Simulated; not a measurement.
All numbers below come from DFT PBE, scalar-relativistic, plane waves, PAW. Settings: cutoff 420 eV, Γ-centred meshes spaced at most about 0.3 Å⁻¹, and about 0.25 Å⁻¹ or finer for metals (2π included), Gaussian smearing. No spin polarisation.

All energies are static (0 K, no zero-point motion).

Question: Order these relaxed structures of Nb2GaP3 by energy, lowest first, with the energy over the lowest of them.
A. Space group P6/mmm (No. 191), hexagonal, a = 6.507 Å, c = 3.289 Å. Around Nb lie 6 P at 2.50 Å, 2 Nb at 3.29 Å, 3 Ga at 3.76 Å and 3 Nb at 3.76 Å; Ga has 2 Ga at 3.29 Å, 12 P at 3.65 Å and 6 Nb at 3.76 Å; P has 4 Nb at 2.50 Å, 6 P at 3.25–3.29 Å and 4 Ga at 3.65 Å.
B. Space group Cmmm (No. 65), orthorhombic, a = 7.025 Å, b = 9.482 Å, c = 3.459 Å. Nb has 4 P at 2.47 Å; around Ga lie 2 P at 2.46 Å; around P on a site of symmetry m2m lie 1 P at 2.28 Å, 1 Ga at 2.46 Å and 4 Nb at 2.47 Å; P on a site of symmetry mmm has 2 P at 2.28 Å.
C. Space group P-3m1 (No. 164), trigonal, a = 3.568 Å, c = 9.275 Å. Nb is surrounded by 3 P at 2.45 Å and 3 P at 2.65 Å; around Ga lie 6 P at 2.63 Å; P on a site of symmetry -3m has 6 Nb at 2.45 Å; around P on a site of symmetry 3m lie 3 Ga at 2.63 Å and 3 Nb at 2.65 Å.
D. Space group P-6m2 (No. 187), hexagonal, a = 4.178 Å, c = 6.340 Å. Around Nb lie 1 Nb at 2.70 Å, 6 P at 2.76 Å, 3 P at 3.02 Å and 3 Ga at 3.02 Å; around Ga lie 3 P at 2.41 Å, 6 Nb at 3.02 Å and 2 P at 3.17 Å; P on its first site has 3 P at 2.41 Å, 6 Nb at 2.76 Å and 2 Ga at 3.17 Å; P on its second site is surrounded by 3 Ga at 2.41 Å, 6 Nb at 3.02 Å and 2 P at 3.17 Å; 1 more site not described.

Answer: C (0 meV/atom), A (342 meV/atom), D (601 meV/atom), B (761 meV/atom). Counting P atoms around Ga and Nb (those within 1.25 times the shortest such distance or 1.15 times the sum of covalent radii; a plus sign parts nearer from farther groups; the shortest distance is added where it exceeds 1.18 times the sum of covalent radii): C has Nb 6, Ga 6; A has Nb 6, Ga 12 from 3.6 Å; D has Nb 6+3, Ga 3; B has Nb 4, Ga 2. D holds P–P nets (shortest 2.41 Å); B holds P–P units of three or more atoms (shortest 2.28 Å) (bonds between like non-metal atoms; other contacts aren't counted). All come from invented guesses.

Cells relaxed within their symmetry can be saddle points. Some types were kept out of the candidates beforehand, so the set may lack a known form.
